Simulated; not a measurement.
**CaTiO3 (perovskite structure)**

Computed with an electronic-structure code (plane waves, PAW, 420 eV cutoff): PBE, scalar-relativistic, no spin polarisation, 8×8×8 k-mesh, Gaussian smearing of 0.05 eV. The datasets are the program's generated set soft_2.

```cif
data_structure
_symmetry_space_group_name_H-M 'Pm-3m'
_symmetry_Int_Tables_number 221
_cell_length_a 3.8820
_cell_length_b 3.8820
_cell_length_c 3.8820
_cell_angle_alpha 90.000
_cell_angle_beta 90.000
_cell_angle_gamma 90.000
_cell_volume 58.50
loop_
_atom_site_label
_atom_site_type_symbol
_atom_site_symmetry_multiplicity
_atom_site_Wyckoff_symbol
_atom_site_fract_x
_atom_site_fract_y
_atom_site_fract_z
_atom_site_occupancy
Ca1 Ca 1 a 0.00000 0.00000 0.00000 1
Ti1 Ti 1 b 0.50000 0.50000 0.50000 1
O1 O 3 c 0.00000 0.50000 0.50000 1
```

The compound is reported in the structure type of the start. The ideal cubic cell shuts out tilts of the octahedra, which such structures often take.

The cell above was scaled in volume, its shape and atoms being fixed by the lattice's symmetry. Energies are counted from the cell above.

The cell is relaxed to zero pressure at this level.

```
V (Å³/atom)  ΔE (meV/atom)  P (GPa)  gap on the mesh (eV)
      11.06           21.6     11.3                  1.99
      11.23           11.1      7.9                  1.96
      11.47            2.7      3.7                  1.93
      11.70            0.0      0.0                  1.89
      11.93            2.5     -3.3                  1.85
      12.17            9.5     -6.3                  1.82
      12.52           27.9    -10.3                  1.76
      12.87           54.1    -13.6                  1.71
```

Q: What do the points give for the equilibrium volume, the bulk modulus and its pressure derivative (third-order Birch–Murnaghan)?

A: V0 = 11.70 Å³/atom, B0 = 176 GPa, B0′ = 4.4.

B0·V0 = 176.3 GPa × 11.70 Å³ = 12.88 eV/atom sets the scale: near the minimum ΔE ≈ ½ B0 V0 x², with x = V/V0 − 1, and a pressure of 1.8 GPa squeezes the volume by about 1 %. At the ends of the curve: x = −5.5 % predicts 19.5 meV/atom and the run gives 21.6; x = +10.0 % predicts 64.2 meV/atom and the run gives 54.1. Compression costs more and expansion less than the parabola says, since the crystal stiffens as it shrinks; B0′ measures that.

Semilocal functionals underestimate band gaps, commonly by a third or more.

Run times: 8 of the runs behind this (PBE single point; inputs of 5 atoms) took 0.52 to 7.8 s of wall time each (median 0.58 s), on 4 threads of Intel Xeon 6975P-C (Granite Rapids). Launch command: `dft run input.yaml --threads 4 --pin off --max-ram 7168MiB --backend cpu --events-out ev --progress --plain --runs-dir out`. The hosts were shared with other jobs. The program was a development build.
